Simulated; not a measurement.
# Two states of GdMg2

```
CELL_PARAMETERS angstrom
0.06312 4.24796 4.34493
4.34354 0.05370 4.35435
4.29058 4.20442 0.10666
ATOMIC_POSITIONS crystal
Gd 0.95414 0.03066 0.03058
Gd 0.23295 0.25875 0.25383
Mg 0.65793 0.59019 0.63187
Mg 0.12596 0.56098 0.66051
Mg 0.60034 0.63811 0.10757
Mg 0.65284 0.11813 0.59617
```

Single point with PBE. Cutoff 420 eV, PAW datasets, 4×4×4 (shifted by 0.5, 0, 0 steps) k mesh, fermi-dirac filling (width 0.1383 eV).

State A: Gd1 up, Gd2 down (collinear spin). State B: Gd1 up, Gd2 up (collinear spin).

**Question.** Compare the two self-consistent states.

**Answer.** State B is lower by 3.2 meV an atom at zero smearing; in free energy at this smearing B lies -5.0 meV an atom from A. So small a gap isn't resolved on this mesh where a state is a metal.

```
state  free energy (meV/atom)  largest moment in a small sphere (μB)  net moment (μB/cell)  gap on mesh (eV)  pressure (GPa)  largest force (eV/Å)
    A                     5.0                                   7.05                  0.00             metal             2.6                  1.16
    B                     0.0                                   7.18                 15.30             metal             2.8                  1.17
```

Origin: a strained cell with displaced atoms, so it need not be a known compound. Caveats: the k mesh is coarse if the cell is a metal; f shells without a U or exact exchange are poorly placed.

Timing: of two timed runs behind this (inputs of 6 atoms), the shorter needed 2.2 min of wall time and the longer 2.8 min, on one thread (processor not recorded). The program was a development build.
